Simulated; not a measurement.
The calculation used an electronic-structure code, DFT PBE, scalar-relativistic, plane waves, PAW. Settings: cutoff 420 eV, Γ-centred meshes spaced at most about 0.3 Å⁻¹ (2π included), Gaussian smearing. No spin polarisation.

Temperature and zero-point effects are left out.

Two relaxed structures of Cd₄S₃:

A.

```
CELL_PARAMETERS angstrom
4.09938 0.00000 0.00000
-2.04969 3.55016 0.00000
0.00000 0.00000 12.71874
ATOMIC_POSITIONS crystal
Cd 0.00000 0.00000 0.55589
Cd 0.33333 0.66667 0.84569
Cd 0.33333 0.66667 0.28181
Cd 0.00000 0.00000 0.00565
S 0.33333 0.66667 0.48116
S 0.00000 0.00000 0.75585
S 0.00000 0.00000 0.20755
```

B.

```
CELL_PARAMETERS angstrom
3.92277 2.26481 3.44340
-3.92277 2.26481 3.44340
0.00000 -4.52962 3.44340
ATOMIC_POSITIONS crystal
Cd 0.77834 0.77834 0.16264
Cd 0.77834 0.16264 0.77834
Cd 0.16264 0.77834 0.77834
Cd 0.31904 0.31904 0.31904
S 0.49960 0.96129 0.49960
S 0.96129 0.49960 0.49960
S 0.49960 0.49960 0.96129
```

Question: Which is lower in energy, and by how much?

Answer: A is lower, by 9 meV/atom. A has space group P3m1 (No. 156), 26.4 Å³/atom and a gap of 0.05 eV on its mesh; B has space group R3m (No. 160), 26.2 Å³/atom and a gap of 1.24 eV. Counting S atoms around Cd (those within 1.25 times the shortest such distance or 1.15 times the sum of covalent radii, 1.27 where that leaves under three; a plus sign parts nearer from farther groups; a slash parts the counts of unlike sites), A has Cd 1+1/3/4 and B has Cd 3. In A, Cd on its first site has 4 S at 2.54–2.55 Å; Cd on its second site has 3 S at 2.63 Å and 3 Cd at 3.12 Å; S on its first site has 4 Cd at 2.54–2.55 Å; 4 more sites not described. In B, Cd on a site of symmetry m has 3 S at 2.64–2.65 Å and 2 Cd at 3.02 Å; Cd on a site of symmetry 3m has 3 S at 2.44 Å; S is surrounded by 1 Cd at 2.44 Å and 3 Cd at 2.64–2.65 Å. Origin: A, invented; B, invented, then shaken at random and relaxed again.

Kohn–Sham gaps at this level usually fall short of measured ones. Cells relaxed within their symmetry can be saddle points.
